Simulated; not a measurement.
Steps from a short run of molecular dynamics on a 2×2×1 supercell (16 atoms) of AlP (wurtzite), relaxed with r2SCAN; forces from PBEsol in a plane-wave code, 3×3×2 mesh, Fermi-Dirac smearing of 0.086 eV, constant energy and volume (NVE), started at 1000 K. Classical nuclei, no spin polarisation; a few dozen steps show the first response, not equilibrium. The structure comes from a prototype and may be hypothetical.

Cell vectors in Å:
```
 7.7331  0.0000  0.0000
-3.8666  6.6971  0.0000
 0.0000  0.0000  6.3521
```

Question: At 12 fs the positions in Å are
```
Al   0.006   2.195  -0.045
Al   1.944   1.269   3.201
P    0.052   2.275   2.333
P    1.869   1.079   5.534
Al  -1.966   5.599   0.002
Al   0.009   4.318   3.114
P   -1.930   5.634   2.317
P   -0.029   4.474   5.613
Al   3.848   2.243   0.052
Al   5.737   1.167   3.092
P    3.870   2.191   2.318
P    5.797   1.103   5.528
Al   1.914   5.605   0.132
Al   3.887   4.419   3.245
P    2.031   5.601   2.512
P    3.882   4.409   5.526
```
What are the forces, and how far does the free energy (smearing included) lie above that of step 0, with the atoms on their sites?

Answer: 53.4 meV an atom; forces in eV/Å:
```
Al  -0.442   0.603   0.003
Al  -0.102  -1.469  -0.118
P   -0.718  -1.602  -0.443
P    0.865   0.477   0.108
Al  -0.002  -0.570  -0.292
Al  -0.142   2.719   0.952
P    0.089  -0.134   1.146
P    0.330  -0.158  -0.609
Al   0.024  -0.461  -1.353
Al   1.161  -0.389   0.846
P   -0.301   0.904   0.739
P   -0.390   0.068   0.127
Al   0.255  -0.377  -0.659
Al   0.762   0.282  -0.944
P   -0.897  -0.346  -0.556
P   -0.490   0.454   1.056
```

Question: At 30 fs the positions in Å are
```
Al  -0.028   2.195  -0.114
Al   1.950   1.354   3.225
P    0.068   2.220   2.233
P    1.844   1.062   5.511
Al  -2.012   5.572  -0.020
Al   0.009   4.346   3.107
P   -1.916   5.701   2.316
P   -0.043   4.475   5.646
Al   3.823   2.214   0.002
Al   5.753   1.202   3.046
P    3.853   2.204   2.285
P    5.762   1.086   5.497
Al   1.909   5.606   0.261
Al   3.988   4.380   3.257
P    2.101   5.603   2.657
P    3.863   4.366   5.563
```
What are the forces, and how far does the free energy (smearing included) lie above that of step 0, with the atoms on their sites?

Answer: 73.4 meV an atom; forces in eV/Å:
```
Al  -0.462   0.511  -0.039
Al  -0.203  -1.766  -0.303
P   -0.849  -0.149   0.425
P    0.770   0.434   0.292
Al   0.226  -0.507   0.019
Al  -0.066   1.669   0.616
P    0.240  -0.326   1.015
P    0.445   0.011  -0.747
Al   0.073  -0.613  -0.953
Al   1.011  -0.510   0.925
P    0.096   0.764   0.602
P   -0.248  -0.103   0.278
Al   0.206  -0.368  -0.955
Al   0.569   0.597  -0.713
P   -1.136  -0.409  -1.088
P   -0.673   0.764   0.626
```

Question: At 54 fs the positions in Å are
```
Al  -0.135   2.259  -0.202
Al   1.926   1.205   3.195
P   -0.011   2.143   2.171
P    1.889   1.086   5.524
Al  -2.027   5.473  -0.035
Al   0.004   4.623   3.198
P   -1.858   5.742   2.429
P   -0.003   4.490   5.586
Al   3.805   2.105  -0.177
Al   5.898   1.169   3.126
P    3.856   2.303   2.314
P    5.699   1.042   5.494
Al   1.930   5.553   0.278
Al   4.173   4.428   3.187
P    2.050   5.549   2.682
P    3.750   4.409   5.677
```
What are the forces, and how far does the free energy (smearing included) lie above that of step 0, with the atoms on their sites?

Answer: 79.6 meV an atom; forces in eV/Å:
```
Al   0.380  -0.495   0.466
Al   0.032   0.711  -0.290
P    0.516   1.458   0.865
P   -1.102  -0.558   0.098
Al   0.368   0.532   0.455
Al   0.230  -1.398  -0.035
P    0.235  -0.451  -1.093
P   -0.058   0.350  -0.013
Al   0.196   0.999   1.281
Al  -1.144  -0.231  -0.046
P    0.560  -0.833  -0.161
P    0.731  -0.406   0.133
Al  -0.313   0.216  -0.323
Al  -1.527   0.135   0.818
P    0.434   0.110  -1.184
P    0.462  -0.140  -0.970
```

Question: At 72 fs positions (Å), velocities (Å/fs) and forces (eV/Å) are
```
Al -0.1765  2.2606 -0.2152   -0.0002 -0.0011  0.0017    0.6937 -0.2332  0.8150
Al  1.9068  1.1463  3.1333   -0.0007  0.0021 -0.0029    0.1586  1.6206  0.2436
P  -0.0355  2.2375  2.2262    0.0001  0.0085  0.0050    0.3476  0.8947  0.6027
P   1.8320  1.0587  5.5506   -0.0055 -0.0029  0.0009   -0.4154 -0.2776 -0.2769
Al -1.9935  5.4525  0.0082    0.0020  0.0009  0.0031   -0.0921  0.6016  0.0610
Al  0.0283  4.6853  3.2616    0.0025 -0.0024  0.0022    0.3853 -1.7931 -0.6909
P  -1.7926  5.7191  2.4194    0.0031 -0.0033 -0.0043   -0.4759 -0.6369 -1.0819
P   0.0263  4.5320  5.5335    0.0007  0.0022 -0.0011   -0.4563 -0.3038  0.8984
Al  3.8106  2.1179 -0.1770    0.0003  0.0037  0.0040   -0.1343  0.6086  1.0554
Al  5.8955  1.1133  3.1895   -0.0034 -0.0032  0.0016   -0.7214  0.0922 -0.7841
P   3.9188  2.3063  2.3279    0.0044 -0.0022  0.0007    0.1320 -0.7040  0.0674
P   5.7166  0.9703  5.5120    0.0022 -0.0042  0.0016    0.1765  0.2067  0.2385
Al  1.9130  5.5319  0.2354   -0.0025  0.0001 -0.0027   -0.3811  0.3189 -0.1586
Al  4.1489  4.4925  3.2164   -0.0064  0.0027  0.0038   -1.2739 -0.3555  0.4557
P   2.0372  5.5134  2.5669    0.0014 -0.0009 -0.0086    0.6928  0.4626 -0.4806
P   3.7053  4.4407  5.6684    0.0010  0.0004 -0.0035    1.3638 -0.5019 -0.9648
```
Where are the atoms one step (3 fs) later, and what forces do they feel?

Answer:
```
Al -0.1761  2.2569 -0.2089    0.6779 -0.1466  0.8294
Al  1.9050  1.1551  3.1249    0.1889  1.3659  0.2367
P  -0.0348  2.2641  2.2419    0.2353  0.7112  0.5559
P   1.8149  1.0497  5.5529   -0.1430 -0.1318 -0.3005
Al -1.9875  5.4562  0.0176   -0.1543  0.5474 -0.0553
Al  0.0364  4.6753  3.2670    0.3630 -1.6796 -0.8189
P  -1.7842  5.7083  2.4052   -0.6014 -0.4910 -0.7780
P   0.0276  4.5381  5.5315   -0.5016 -0.4123  0.9492
Al  3.8114  2.1300 -0.1633   -0.1913  0.3674  0.9113
Al  5.8842  1.1038  3.1932   -0.5149  0.1604 -0.8078
P   3.9320  2.2986  2.3301    0.0120 -0.5616  0.1131
P   5.7235  0.9580  5.5170    0.0148  0.3947  0.2205
Al  1.9049  5.5326  0.2269   -0.2393  0.2143 -0.2602
Al  4.1276  4.5001  3.2287   -0.9867 -0.3778  0.2618
P   2.0424  5.5114  2.5403    0.5645  0.4659 -0.2546
P   3.7102  4.4411  5.6565    1.2760 -0.4265 -0.8025
```
The temperature goes from 394.8 to 479.8 K.

Question: At 78 fs positions (Å), velocities (Å/fs) and forces (eV/Å) are
```
Al -0.1735  2.2528 -0.1999    0.0012 -0.0014  0.0034    0.6375 -0.0612  0.8315
Al  1.9039  1.1684  3.1172   -0.0003  0.0050 -0.0024    0.2205  1.0447  0.2173
P  -0.0335  2.2928  2.2592    0.0005  0.0098  0.0060    0.1265  0.4948  0.4874
P   1.7974  1.0403  5.5544   -0.0058 -0.0031  0.0004    0.1256  0.0199 -0.3204
Al -1.9820  5.4617  0.0268    0.0017  0.0021  0.0030   -0.2090  0.4792 -0.1901
Al  0.0456  4.6600  3.2698    0.0033 -0.0059  0.0004    0.3177 -1.5054 -0.9077
P  -1.7774  5.6963  2.3887    0.0019 -0.0042 -0.0057   -0.7016 -0.3171 -0.4091
P   0.0275  4.5430  5.5321   -0.0003  0.0014  0.0006   -0.5375 -0.5076  0.9350
Al  3.8116  2.1432 -0.1467   -0.0001  0.0045  0.0059   -0.2316  0.1198  0.7521
Al  5.8712  1.0948  3.1942   -0.0045 -0.0029 -0.0001   -0.2966  0.2140 -0.7763
P   3.9453  2.2894  2.3325    0.0044 -0.0033  0.0009   -0.1252 -0.3936  0.1526
P   5.7305  0.9468  5.5227    0.0023 -0.0034  0.0020   -0.1336  0.5923  0.1796
Al  1.8961  5.5339  0.2176   -0.0030  0.0005 -0.0033   -0.0704  0.0882 -0.3835
Al  4.1031  4.5065  3.2418   -0.0085  0.0019  0.0044   -0.6599 -0.3985  0.0348
P   2.0492  5.5107  2.5130    0.0025  0.0000 -0.0091    0.4090  0.4598 -0.0139
P   3.7187  4.4404  5.6424    0.0034 -0.0004 -0.0050    1.1286 -0.3292 -0.5892
```
Where are the atoms one step (3 fs) later, and what forces do they feel?

Answer:
```
Al -0.1689  2.2484 -0.1883    0.5738  0.0198  0.8213
Al  1.9034  1.1851  3.1102    0.2484  0.6936  0.1961
P  -0.0318  2.3229  2.2779    0.0277  0.2333  0.3894
P   1.7803  1.0311  5.5551    0.3777  0.1711 -0.3380
Al -1.9771  5.4687  0.0355   -0.2562  0.4010 -0.3399
Al  0.0559  4.6398  3.2697    0.2520 -1.2612 -0.9358
P  -1.7725  5.6833  2.3711   -0.7701 -0.1374  0.0008
P   0.0259  4.5465  5.5353   -0.5620 -0.5895  0.8504
Al  3.8110  2.1568 -0.1277   -0.2548 -0.1175  0.5809
Al  5.8573  1.0865  3.1927   -0.0728  0.2481 -0.6897
P   3.9582  2.2790  2.3354   -0.2776 -0.2059  0.1829
P   5.7371  0.9373  5.5289   -0.2609  0.7901  0.1183
Al  1.8870  5.5356  0.2071    0.1093 -0.0464 -0.5128
Al  4.0765  4.5116  3.2550   -0.3130 -0.4203 -0.2193
P   2.0571  5.5113  2.4856    0.2387  0.4468  0.2260
P   3.7303  4.4386  5.6267    0.9400 -0.2253 -0.3307
```
The temperature goes from 558.9 to 618.8 K.

Question: At 102 fs the positions in Å are
```
Al  -0.102   2.230  -0.040
Al   1.922   1.307   3.079
P   -0.029   2.485   2.410
P    1.719   1.001   5.532
Al  -1.971   5.540   0.043
Al   0.136   4.466   3.211
P   -1.800   5.603   2.306
P   -0.027   4.516   5.594
Al   3.785   2.212   0.024
Al   5.790   1.050   3.151
P    4.003   2.221   2.371
P    5.752   0.956   5.570
Al   1.861   5.524   0.073
Al   3.918   4.506   3.283
P    2.106   5.547   2.338
P    3.853   4.420   5.536
```
What are the forces, and how far does the free energy (smearing included) lie above that of step 0, with the atoms on their sites?

Answer: 74.6 meV an atom; forces in eV/Å:
```
Al  -0.088   0.194   0.338
Al   0.054  -1.106   0.294
P   -0.339  -3.243  -1.136
P    1.189   0.977  -0.278
Al  -0.237  -0.046  -0.600
Al  -0.239   2.580   0.662
P   -0.561   0.533   1.589
P   -0.197  -0.734  -0.520
Al  -0.155  -0.778  -0.711
Al   1.013   0.171   0.525
P   -1.048   0.854   0.156
P   -0.454   1.253  -0.213
Al   0.824  -0.381  -0.659
Al   1.295  -0.414  -1.337
P   -0.683   0.182   0.749
P   -0.374  -0.043   1.142
```

The PBEsol dynamics run behind this (16 atoms in its input) took 99 s of wall time on 4 threads of Arm Neoverse V2, with a peak memory of 0.73 GiB. Command: `dft run input.yaml --threads 4 --pin off --max-ram 3686MiB --backend cpu --events-out ev --progress --plain --runs-dir out`. The host was shared, so the time is rough. The program was a development build.
